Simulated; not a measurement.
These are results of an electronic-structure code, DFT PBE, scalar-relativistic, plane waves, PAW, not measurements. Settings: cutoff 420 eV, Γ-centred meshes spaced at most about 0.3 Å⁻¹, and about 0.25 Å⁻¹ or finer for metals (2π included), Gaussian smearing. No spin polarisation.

These are static total energies at zero pressure.

Two relaxed structures of SrLi₂CaP₂:

A.

```
CELL_PARAMETERS angstrom
5.71352 0.00000 0.00000
0.00000 5.71352 0.00000
0.00000 0.00000 6.59715
ATOMIC_POSITIONS crystal
Li 0.00000 0.00000 0.50000
Li 0.50000 0.50000 0.50000
Sr 0.50000 0.50000 0.00000
Ca 0.00000 0.00000 0.00000
P 0.00000 0.50000 0.00000
P 0.50000 0.00000 0.00000
```

B.

```
CELL_PARAMETERS angstrom
4.44523 0.00000 0.00000
0.00000 4.44523 0.00000
0.00000 0.00000 6.65285
ATOMIC_POSITIONS crystal
Li 0.00000 0.50000 0.00000
Li 0.50000 0.00000 0.00000
Sr 0.50000 0.50000 0.50000
Ca 0.50000 0.50000 0.00000
P 0.00000 0.00000 0.21865
P 0.00000 0.00000 0.78135
```

**Question.** Which would you expect to be lower, and how large is the difference?

**Answer.** A is lower, by 171 meV/atom. A has space group P4/mmm (No. 123), 35.9 Å³/atom and no gap on its mesh; B has space group P4/mmm (No. 123), 21.9 Å³/atom and no gap. Counting P atoms around Ca, Li and Sr (those within 1.25 times the shortest such distance or 1.15 times the sum of covalent radii; the shortest distance is added where it is long for a bond), A has Sr 4, Li 8 from 4.4 Å, Ca 4 and B has Sr 8 from 3.7 Å, Li 4, Ca 8 from 3.5 Å. The lower one is the more open, so pressure narrows the difference. Both come from invented guesses.

Cells relaxed within their symmetry can be saddle points.
